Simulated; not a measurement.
Input

```yaml
crystal:
  lattice:
    - [-1.3828181581, 1.3828181581, 1.3828181581]
    - [1.3828181581, -1.3828181581, 1.3828181581]
    - [1.3828181581, 1.3828181581, -1.3828181581]
  atoms:
    - { symbol: Co, position: [0.0, 0.0, 0.0], spin: 1.782 }
hamiltonian:
  xc: pbesol
  pseudopotentials:
    kind: paw
    paw:
      Co: "pseudopotentials/Co.paw"
basis:
  ecutwfc: 420
  fft_grid_basis: typed
kpoints:
  mp_grid: { grid: [18, 18, 18], shift: [0, 0, 0] }
magnetization:
  spin_polarized: true
scf:
  occupations: { method: fermi_dirac, width: 0.05 }
  lower_state_search: "off"
output:
  stress: true
```

Output

```
Warning: the record states the generating functional pbe (its physics header spells it `PBE`), which answers neither for hamiltonian.xc's functional nor for the pbesol family's — results may be inconsistent (PPs are generated against a specific XC)
Engine: dft, x86_64-unknown-linux-gnu
Pseudopotentials: kind: paw
Pseudopotential: Co, paw, valence charge 17, recommended cutoff 420 eV (normal) 
Functional definition: PBEsol
  exchange = pbesol_x
  correlation = pbesol_c
Crystal: 1 atoms, lattice volume = 10.577 Å³
Basis set: ecut = 420 eV, 201 PW (Γ)
Bands: 14, of which v1, the nominal top of the filled ones, is band 9 counted from 1 (8 counted from 0)
Symmetry: 48 space group operations
Space group: Im-3m (ITA 229), of the structure as read, at distance tolerance 2.2e-5 Å
Magnetic group: BNS 229.140 (UNI 1642), of the structure as read, at distance tolerance 2.2e-5 Å
k-points: 195 of 5832
Non-local potential: Co, projectors of the file, l = 0: 3, l = 1: 2, l = 2: 3, l = 3: 1
PAW form: soft (Blöchl's): semilocal exchange-correlation on the pseudo side does not see the compensation charge
PAW frozen core: Co, regenerated for the run's functional, and the local potential with it (the file was generated under x = pbe(κ = 0.804, μ = 0.2195149727645171), c = pbe(β = 0.06672455060314922))
PAW one-centre angular grid: Co, 590 points (default); XC on 64 Gauss nodes
Initial density: superposition of atomic densities (chi_scale 0.1, normalization cell)
Starting moments: Σ|m| = 1.782 μB on 1 of 1 site
Initial wavefunctions: pseudopotential atomic-orbital guess
Functional: x = pbesol(κ = 0.804, μ = 0.12345679012345678), c = pbesol(β = 0.046)
iter 1 solved again at ethr=1.61e-3 eV; its pass at ethr=3.10e-3 eV (dr2=2.73e-1 eV) is discarded
SCF iter   1: F=—  HF=-5092.837648 eV  |F-HF|=—  |Δ(HF+E_count)|=         —  Δρ=7.18e-2 (↑1.50e-2 ↓7.18e-2)  dr2=2.73e-1  dr2_m=1.37e-1  M=1.688 μB ∫|m|=1.711 μB  β_m=1.00  ethr=1.61e-3  ⟨swp⟩=1.0  Hψ=35596  notcnv=0
SCF iter   2: F=—  HF=-5092.809576 eV  |F-HF|=—  |Δ(HF+E_count)|=   2.81e-2  Δρ=1.42e-2 (↑1.42e-2 ↓9.30e-3)  dr2=8.66e-3  dr2_m=6.38e-3  M=1.665 μB ∫|m|=1.746 μB  β_m=1.00  ethr=1.61e-3  ⟨swp⟩=2.6  Hψ=9397  notcnv=0
SCF iter   3: F=—  HF=-5092.833568 eV  |F-HF|=—  |Δ(HF+E_count)|=   2.40e-2  Δρ=9.44e-3 (↑5.62e-3 ↓9.44e-3)  dr2=4.47e-3  dr2_m=1.65e-3  M=1.676 μB ∫|m|=1.772 μB  β_m=1.00  ethr=5.09e-5  ⟨swp⟩=2.0  Hψ=11128  notcnv=0  defer=35
SCF iter   4: F=—  HF=-5092.852848 eV  |F-HF|=—  |Δ(HF+E_count)|=   1.93e-2  Δρ=3.84e-3 (↑3.84e-3 ↓1.30e-3)  dr2=1.56e-3  dr2_m=1.72e-4  M=1.680 μB ∫|m|=1.782 μB  β_m=1.00  ethr=2.63e-5  ⟨swp⟩=2.0  Hψ=10791  notcnv=0  defer=53
SCF iter   5: F=—  HF=-5092.867479 eV  |F-HF|=—  |Δ(HF+E_count)|=   1.46e-2  Δρ=2.52e-3 (↑2.52e-3 ↓8.17e-4)  dr2=2.80e-4  dr2_m=2.20e-4  M=1.685 μB ∫|m|=1.792 μB  β_m=1.00  ethr=9.16e-6  ⟨swp⟩=2.0  Hψ=5924  notcnv=0  defer=53
SCF iter   6: F=—  HF=-5092.875327 eV  |F-HF|=—  |Δ(HF+E_count)|=   7.85e-3  Δρ=1.54e-3 (↑1.54e-3 ↓4.72e-4)  dr2=7.04e-5  dr2_m=9.32e-5  M=1.689 μB ∫|m|=1.798 μB  β_m=1.00  ethr=1.65e-6  ⟨swp⟩=2.1  Hψ=7404  notcnv=0  defer=53
SCF iter   7: F=—  HF=-5092.879810 eV  |F-HF|=—  |Δ(HF+E_count)|=   4.48e-3  Δρ=8.20e-4 (↑8.20e-4 ↓7.37e-4)  dr2=3.24e-6  dr2_m=5.46e-5  M=1.692 μB ∫|m|=1.803 μB  β_m=0.30  ethr=4.14e-7  ⟨swp⟩=2.0  Hψ=8615  notcnv=0  defer=53
Mixer restart at iter 7: flushing history
spin-set hold released at iteration 7 (site moments contracting): the magnetisation degrees of freedom join the quasi-Newton model from the next iteration; the mixer history was flushed
SCF iter   8: F=—  HF=-5092.882578 eV  |F-HF|=—  |Δ(HF+E_count)|=   2.77e-3  Δρ=1.04e-3 (↑9.99e-4 ↓1.04e-3)  dr2=3.29e-6  dr2_m=9.58e-5  M=1.694 μB ∫|m|=1.806 μB  β_m=0.65  ethr=1.91e-8  ⟨swp⟩=2.0  Hψ=8810  notcnv=0  defer=54
SCF iter   9: F=—  HF=-5092.885567 eV  |F-HF|=—  |Δ(HF+E_count)|=   2.99e-3  Δρ=8.87e-4 (↑8.87e-4 ↓7.51e-4)  dr2=2.88e-6  dr2_m=6.28e-5  M=1.700 μB ∫|m|=1.817 μB  β_m=0.82  ethr=1.91e-8  ⟨swp⟩=3.1  Hψ=11438  notcnv=0  defer=54
SCF iter  10: F=—  HF=-5092.885604 eV  |F-HF|=—  |Δ(HF+E_count)|=   3.73e-5  Δρ=7.16e-4 (↑5.06e-4 ↓7.16e-4)  dr2=8.24e-5  dr2_m=1.18e-6  M=1.701 μB ∫|m|=1.818 μB  β_m=0.57  ethr=1.69e-8  ⟨swp⟩=2.3  Hψ=9021  notcnv=0  defer=54
SCF iter  11: F=—  HF=-5092.885585 eV  |F-HF|=—  |Δ(HF+E_count)|=   1.89e-5  Δρ=1.88e-4 (↑1.88e-4 ↓5.06e-5)  dr2=2.97e-6  dr2_m=5.63e-7  M=1.701 μB ∫|m|=1.818 μB  β_m=0.51  ethr=1.69e-8  ⟨swp⟩=2.0  Hψ=8831  notcnv=0  defer=54
SCF iter  12: F=—  HF=-5092.885585 eV  |F-HF|=—  |Δ(HF+E_count)|=   3.69e-7  Δρ=4.31e-5 (↑4.31e-5 ↓2.40e-5)  dr2=1.10e-7  dr2_m=6.59e-8  M=1.701 μB ∫|m|=1.818 μB  β_m=0.75  ethr=1.69e-8  ⟨swp⟩=1.8  Hψ=6907  notcnv=0  defer=54
SCF iter  13: F=-5092.885585 eV  HF=-5092.885585 eV  |F-HF|=2.77e-10  |Δ(HF+E_count)|=   4.00e-8  Δρ=3.63e-6 (↑7.82e-7 ↓3.63e-6)  dr2=2.80e-10  dr2_m=4.32e-10  M=1.701 μB ∫|m|=1.818 μB  ethr=5.88e-10  ⟨swp⟩=3.5  Hψ=14194  notcnv=0
SCF 1 converged in 13 iterations: F = -5092.885585 eV  dr2 = 2.80e-10
SCF converged after 13 iterations
Magnetization: 1.7007 μB (9.3503 up, 7.6497 down)
Absolute magnetization: 1.8187 μB (∫|ρ↑−ρ↓|, with the PAW one-centre terms)
Spin contamination: 0.0228 ħ² per cell (⟨S²⟩ above its minimum at these occupations)
Per-site moments (μB) at R_I (Å): [(1.7546937110823784, 0.9879834143264301)]
Free energy (F): -5092.885585 eV
Harris-Foulkes:  -5092.885585 eV  (|F-HF|=2.77e-10)
Internal energy: -5092.873859 eV  (E = F + TS)
E sigma→0 (E₀):  -5092.879722 eV
Entropy (-TS):   -0.011726 eV (-11.726 meV/atom)
Fermi energy:    19.445913 eV
--- Per-component energies (eV) ---
  E_band       = -236.294869
  E_kinetic    = 454.090924
  E_local      = -2794.424992  (includes V_loc(G=0)·N_el)
  E_nonlocal   = 455.931296
  E_hartree    = 1169.876669
  E_xc         = -157.937764
  E_vxc        = -204.759777  (∫ρ·V_xc dr)
  E_paw        = -1482.591882  (= ΣΔE_a)
  E_vpaw       = -486.886712  (= ΣTr[D̂ρ^β])
  E_aug_tail   = 0.000086  (compensation charges beyond the density's cutoff)
  E_ewald      = -2738.006615
  E_core_change = 0.188419  (= ΣΔE_core)
  E_smearing   = -0.011726  (= −TS)
  E_closure    = -0.000000  (closes the sum)
  Σ components = -5092.885585   (vs F -5092.885585, Δ=0.00e0)
--- Stress (GPa, compression-positive) ---
       -0.011388       0.000000       0.000000
        0.000000      -0.011388      -0.000000
        0.000000       0.000000      -0.011388
  P = ⅓ Tr σ = -0.0114 GPa (-0.114 kbar)
```

The PBEsol equation of state behind this took 2.9 s of wall time on 2 threads (processor not recorded). The program was a development build.
